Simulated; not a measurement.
Input

```yaml
crystal:
  lattice:
    - [-1.8700197061, 1.8700197061, 1.8700197061]
    - [1.8700197061, -1.8700197061, 1.8700197061]
    - [1.8700197061, 1.8700197061, -1.8700197061]
  atoms:
    - { symbol: Sc, position: [0.0, 0.0, 0.0] }
hamiltonian:
  xc: r2scan
  pseudopotentials:
    kind: paw
    paw:
      Sc: "pseudopotentials/Sc.paw"
basis:
  ecutwfc: 500
  fft_grid_basis: typed
kpoints:
  mp_grid: { grid: [14, 14, 14], shift: [0, 0, 0] }
magnetization:
  spin_polarized: false
scf:
  occupations: { method: fermi_dirac, width: 0.1 }
  lower_state_search: "off"
output:
  stress: true
  write_density: true
  write_potential: true
  elf: true
  volumetric_format: npy
```

Output

```
Engine: dft, x86_64-unknown-linux-gnu
Pseudopotentials: kind: paw
Pseudopotential: Sc, paw, valence charge 11, recommended cutoff 500 eV (meta_gga) 
Functional definition: r2SCAN
  parameter k0 = 0.174
  parameter k1 = 0.065
  parameter a1 = 4.9479
  exchange = r2scan_x(k0 = k0, k1 = k1, a1 = a1)
  correlation = r2scan_c
Crystal: 1 atoms, lattice volume = 26.158 Å³
Basis set: ecut = 500 eV, 675 PW (Γ), exchange–correlation on 96×96×96 points (64 copies of the dense FFT grid, shifted against one another)
Bands: 10, of which v1, the nominal top of the filled ones, is band 6 counted from 1 (5 counted from 0)
Symmetry: 48 space group operations
Space group: Im-3m (ITA 229), of the structure as read, at distance tolerance 3.0e-5 Å
k-points: 104 of 2744
Non-local potential: Sc, projectors of the file, l = 0: 3, l = 1: 2, l = 2: 3, l = 3: 1
PAW form: soft (Blöchl's): semilocal exchange-correlation on the pseudo side does not see the compensation charge
PAW frozen core: Sc, regenerated for the run's functional (the file was generated under x = pbe(κ = 0.804, μ = 0.2195149727645171), c = pbe(β = 0.06672455060314922))
PAW one-centre angular grid: Sc, 590 points (default); XC on 160 Gauss nodes
Initial density: superposition of atomic densities (neutral atoms: chi_scale 0, normalization atom), corrected by the library's trained network
Initial wavefunctions: pseudopotential atomic-orbital guess
Functional: x = r2scan, c = r2scan; τ floored in thin density (d = 2e-4 eV/Å³)
SCF iter   1: F=-2140.503171 eV  HF=-2140.516136 eV  |F-HF|=1.30e-2  |Δ(HF+E_count)|=         —  Δρ=1.27e-2  dr2=4.75e-2  dr2_τ=2.28e-3  ethr=1.77e-3  ⟨swp⟩=4.2  Hψ=5653  notcnv=0
SCF iter   2: F=-2140.524420 eV  HF=-2140.524450 eV  |F-HF|=3.00e-5  |Δ(HF+E_count)|=   8.31e-3  Δρ=3.32e-3  dr2=1.34e-3  dr2_τ=8.48e-4  ethr=4.32e-4  ⟨swp⟩=3.0  Hψ=2758  notcnv=0
SCF iter   3: F=-2140.524765 eV  HF=-2140.524506 eV  |F-HF|=2.59e-4  |Δ(HF+E_count)|=   5.61e-5  Δρ=1.66e-3  dr2=3.11e-4  dr2_τ=4.91e-5  ethr=1.22e-5  ⟨swp⟩=2.6  Hψ=1678  notcnv=0
SCF iter   4: F=-2140.524788 eV  HF=-2140.524785 eV  |F-HF|=2.61e-6  |Δ(HF+E_count)|=   2.79e-4  Δρ=1.51e-4  dr2=2.34e-6  dr2_τ=6.75e-7  ethr=2.82e-6  ⟨swp⟩=2.0  Hψ=1606  notcnv=0
iter 5 did not close the SCF: its close was put off for the readings that it lacked (scf_convergence_deferred on its scf_iter line)
SCF iter   5: F=-2140.524788 eV  HF=-2140.524788 eV  |F-HF|=8.17e-8  |Δ(HF+E_count)|=   2.81e-6  Δρ=1.34e-5  dr2=2.29e-8  dr2_τ=6.98e-9  ethr=2.13e-8  ⟨swp⟩=2.9  Hψ=1698  notcnv=0
SCF iter   6: F=-2140.524788 eV  HF=-2140.524788 eV  |F-HF|=2.71e-10  |Δ(HF+E_count)|=   9.58e-8  Δρ=1.36e-6  dr2=6.09e-10  dr2_τ=2.53e-11  ethr=2.08e-10  ⟨swp⟩=4.7  Hψ=5086  notcnv=0
SCF 1 converged in 6 iterations: F = -2140.524788 eV  dr2 = 6.09e-10
SCF converged after 6 iterations
Free energy (F): -2140.524788 eV
Harris-Foulkes:  -2140.524788 eV  (|F-HF|=2.71e-10)
Internal energy: -2140.452738 eV  (E = F + TS)
E sigma→0 (E₀):  -2140.488763 eV
Entropy (-TS):   -0.072050 eV (-72.050 meV/atom)
Fermi energy:    8.719758 eV
--- Per-component energies (eV) ---
  E_band       = -189.104543
  E_kinetic    = 258.887961
  E_local      = -862.054030  (includes V_loc(G=0)·N_el)
  E_nonlocal   = 81.401481
  E_hartree    = 292.471690
  E_xc         = -99.520614
  E_vxc        = -140.570862  (∫ρ·V_xc dr)
  E_paw        = -963.703221  (= ΣΔE_a)
  E_vpaw       = -120.961235  (= ΣTr[D̂ρ^β])
  E_aug_tail   = 0.000005  (compensation charges beyond the density's cutoff)
  E_vtau       = 9.249590  (kinetic-family band-sum trace: ∫τ·v_τ [+ j·A + Jᵃ·Aᵃ] dr)
  E_ewald      = -847.697517
  E_core_change = -0.238492  (= ΣΔE_core)
  E_smearing   = -0.072050  (= −TS)
  E_closure    = 0.000000  (closes the sum)
  Σ components = -2140.524788   (vs F -2140.524788, Δ=0.00e0)
--- Stress (GPa, compression-positive) ---
       -2.011074      -0.000000       0.000000
       -0.000000      -2.011074       0.000000
        0.000000      -0.000000      -2.011074
  P = ⅓ Tr σ = -2.0111 GPa (-20.111 kbar)
--- Band table (eV; the first three rows and the last of 104) ---
  k-point 0: bands = ["-43.1983", "-20.6343", "-20.6343", "-20.6343", "3.2680", "10.3476", "10.3476", "10.3476", "11.6013", "11.6013"]
  k-point 1: bands = ["-43.1958", "-20.6509", "-20.6395", "-20.6344", "3.4035", "10.2805", "10.3186", "10.4424", "11.5256", "11.6047"]
  k-point 2: bands = ["-43.1889", "-20.6974", "-20.6541", "-20.6345", "3.7994", "10.0990", "10.1787", "10.7185", "11.3949", "11.6196"]
  k-point 103: bands = ["-43.1125", "-20.8610", "-20.8610", "-20.8610", "7.5483", "7.5483", "12.6033", "12.6033", "12.6033", "14.8551"]
```

Launched by

```sh
dft run input.yaml --threads 1 --pin off --max-ram 3584MiB --backend cpu --events-out ev --progress --plain --runs-dir out
```

On 1 thread of Intel(R) Xeon(R) Platinum 8259CL CPU @ 2.50GHz (Skylake/Cascade Lake) (shared host) this took about 7.7 s of wall time and 7.7 s of CPU time.
